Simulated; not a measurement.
This Si2Mo5 structure is the end of a relaxation. The cell was found from a proposed guess, not taken from experiment.

Level of theory: DFT PBE, scalar-relativistic, plane waves, PAW. Cutoff 420 eV, Γ-centred mesh, Gaussian smearing, no spin polarisation.

```
CELL_PARAMETERS angstrom
2.49847 -4.20217 0.00000
2.49847 4.20217 0.00000
0.00000 0.00000 4.95675
ATOMIC_POSITIONS crystal
Si 0.00000 0.50000 0.00000
Si 0.50000 0.00000 0.00000
Mo 0.00000 0.00000 0.74325
Mo 0.00000 0.00000 0.25675
Mo 0.50000 0.50000 0.00000
Mo 0.32822 0.67178 0.50000
Mo 0.67178 0.32822 0.50000
```

Formation energies are uncorrected and refer to the elements' standard structures at the same level.

Q: What space group does it have?

A: Cmmm (No. 65). Conventional cell: a = 4.997 Å, b = 8.404 Å, c = 4.957 Å. Around Si lie 2 Mo at 2.44 Å, 2 Si at 2.50 Å and 8 Mo at 2.76–2.85 Å; around Mo on a site of symmetry mm2 lie 2 Mo at 2.41–2.55 Å, 4 Si at 2.76 Å, 2 Mo at 2.80 Å and 6 Mo at 3.01–3.13 Å; Mo on a site of symmetry mmm is surrounded by 4 Si at 2.44 Å and 8 Mo at 2.80–2.87 Å; around Mo on a site of symmetry m2m lie 11 Mo at 2.82–3.13 Å and 4 Si at 2.85 Å.

Q: How far does it lie from the elements in energy?

A: −0.10 eV/atom. Whether it is stable depends on the other phases of the system, which aren't compared here.

Q: Is it a metal?

A: Yes, bands cross the Fermi level on the 8×8×6 mesh.

The last run used an 8×8×6 mesh (in the run's order of axes) for its 7-atom cell and Gaussian smearing of 0.10 eV. A later test with randomly moved atoms came back to the same energy, though modes that don't fit the test's cell weren't probed.

Wall times with 7 atoms in the input, where recorded: PBE single point, 22 s; PBE cell relaxation (2 runs), 21 s to 2 min each. They ran on one thread of Arm Neoverse V2. Launch command: `dft run input.yaml --threads 1 --pin off --max-ram 2560MiB --backend cpu --events-out ev --progress --plain --runs-dir out`. Each time covers all that its run computed. The hosts were shared with other jobs. The program was a development build.
